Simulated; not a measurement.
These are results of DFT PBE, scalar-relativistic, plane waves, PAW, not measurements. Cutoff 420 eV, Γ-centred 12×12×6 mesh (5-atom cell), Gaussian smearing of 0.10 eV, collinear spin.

Energies over the elements count from the elements' standard structures at the same level (N₂ as a molecule), with no fitted energy shifts.

Question: Suggest a trial structure for a trigonal metal made of Mn, N and Zr, with a formation energy near −0.64 eV/atom, about 11 Å³ per atom and a net moment near 0.4 μB per atom, in a cell of 5 atoms. Its symmetry should be P-3m1 (No. 164).

Answer: ZrMn₂N₂, space group P-3m1 (No. 164). Zr is surrounded by 6 N at 2.27 Å, 6 Mn at 2.90 Å and 6 Zr at 3.02 Å; Mn is surrounded by 3 N at 1.95 Å, 3 Mn at 2.67 Å, 1 N at 2.88 Å and 3 Zr at 2.90 Å; around N lie 3 Mn at 1.95 Å and 3 Zr at 2.27 Å.

```cif
data_structure
_symmetry_space_group_name_H-M 'P-3m1'
_symmetry_Int_Tables_number 164
_cell_length_a 3.0198
_cell_length_b 3.0198
_cell_length_c 6.6536
_cell_angle_alpha 90.000
_cell_angle_beta 90.000
_cell_angle_gamma 120.000
_cell_volume 52.55
loop_
_atom_site_label
_atom_site_type_symbol
_atom_site_symmetry_multiplicity
_atom_site_Wyckoff_symbol
_atom_site_fract_x
_atom_site_fract_y
_atom_site_fract_z
_atom_site_occupancy
Zr1 Zr 1 a 0.00000 0.00000 0.00000 1
Mn1 Mn 2 d 0.33333 0.66667 0.65188 1
N1 N 2 d 0.33333 0.66667 0.21835 1
```

* Volume per atom: 10.51 Å³
* Density: 7.24 g/cm³
* Energy over the elements: −0.64 eV/atom
* Gap on the 12×12×6 mesh of the 5-atom cell: 0 eV (a metal)
* Net moment per atom: 0.41 μB
* Moment by site: Mn 1.0 (×2) μB

It was reached by relaxing an invented guess, and it needn't be the stable form of this composition. The answer needn't be unique; the calculation gave this one.

The magnetic state reached may not be the lowest. Symmetry constrained the relaxation, so the result can be a saddle point. Site moments count only spheres around the atoms; the net moment includes the space between them.

Time and hardware: of two of the runs behind this (PBE cell relaxation; inputs of 5 atoms), the shorter took 91 s of wall time and the longer 8 min, on one thread of Arm Neoverse N1. Launch command: `dft run input.yaml --threads 1 --pin off --max-ram 2560MiB --backend cpu --events-out ev --progress --plain --runs-dir out`. The hosts were shared, so the times are rough. The program was a development build.
